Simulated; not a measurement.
ZrSSe (Janus 1T monolayer), relaxed with r2SCAN: 4 runs in a plane-wave code, each a calculation of independent-particle optics. The sheet's in-plane cell has a = 3.751 Å, b = 3.751 Å (γ = 120.0°), and its outermost atoms lie 2.99 Å apart along the normal. Zr has 3 S at 2.57 Å and 3 Se at 2.70 Å; S has 3 Zr at 2.57 Å; Se has 3 Zr at 2.70 Å. All values are calculated for a non-magnetic cell, which may be hypothetical.

```
CELL_PARAMETERS angstrom
3.75082 0.00000 0.00000
-1.87541 3.24830 0.00000
0.00000 0.00000 30.62549
ATOMIC_POSITIONS crystal
Zr 0.00000 0.00000 0.29643
S 0.33333 0.66667 0.34145
Se 0.66667 0.33333 0.24374
```
Periodic in the plane only; c spans the vacuum.

On meshes this coarse, single peaks can be features of the mesh. No local fields, no excitons; the zone sum runs over the cells of the mesh, and ε∞ includes the bands left out of the spectrum. Up to four peaks are listed, those above 15 % of the tallest and inside the complete range; the four can differ from row to row. Rows marked drawn have settings drawn at random (some not listed).

```json
{"functional": "PBE", "k mesh": "6×6×1", "broadening (eV)": "0.1", "scissors (eV)": "0.00", "range (eV)": "0–12", "settings": "chosen", "direct gap on the mesh before scissors (eV)": "1.28", "ε∞ xx": "3.59", "ε∞ yy": "3.59", "ε∞ zz": "2.24", "complete up to (eV)": "12.0", "tallest peaks of mean ε₂ (eV)": "2.00 4.65 5.35 5.90"}
{"functional": "r2SCAN", "k mesh": "6×6×1", "broadening (eV)": "0.1", "scissors (eV)": "0.00", "range (eV)": "0–12", "settings": "chosen", "direct gap on the mesh before scissors (eV)": "1.59", "ε∞ xx": "3.04", "ε∞ yy": "3.04", "ε∞ zz": "2.09", "complete up to (eV)": "12.0", "tallest peaks of mean ε₂ (eV)": "2.35 5.05 5.80 6.30"}
{"functional": "LDA", "k mesh": "12×12×1", "broadening (eV)": "0.15", "scissors (eV)": "1.00", "range (eV)": "0.5–6", "settings": "drawn", "direct gap on the mesh before scissors (eV)": "1.20", "ε∞ xx": "3.03", "ε∞ yy": "3.03", "ε∞ zz": "2.05", "complete up to (eV)": "6.0", "tallest peaks of mean ε₂ (eV)": "2.95 4.95"}
```

**Question.** Estimate from these rows what the further settings give.
```json
{"functional": "PBE", "k mesh": "6×6×1", "broadening (eV)": "0.1", "scissors (eV)": "0.80 (to HSE06)", "range (eV)": "0–12", "settings": "chosen"}
```

**Answer.**

| functional | k mesh | broadening (eV) | scissors (eV) | range (eV) | settings | direct gap on the mesh before scissors (eV) | ε∞ xx | ε∞ yy | ε∞ zz | complete up to (eV) | tallest peaks of mean ε₂ (eV) |
| --- | --- | --- | --- | --- | --- | --- | --- | --- | --- | --- | --- |
| PBE | 6×6×1 | 0.1 | 0.80 (to HSE06) | 0–12 | chosen | 1.28 | 3.01 | 3.01 | 2.06 | 12.0 | 2.80 5.45 6.15 6.70 |

A sheet's ε refers to the whole height of the cell: ε − 1 falls as one over that height, zz lacks the depolarisation, and means are over the plane.

The fundamental gap is indirect (0.80 eV with PBE on 6×6×1); the table holds the direct one.

Spin-orbit coupling is left out.

Timing: 4 timed runs behind this (inputs of 3 atoms) took 24 s to 2.4 min of wall time each, on 2 threads of AMD EPYC 7R13 (Zen 3). Launch command: `dft run input.yaml --threads 2 --pin off --max-ram 20275MiB --backend cpu --events-out ev --progress --plain --runs-dir out`. The hosts were shared, so the times are rough. The program was a development build.
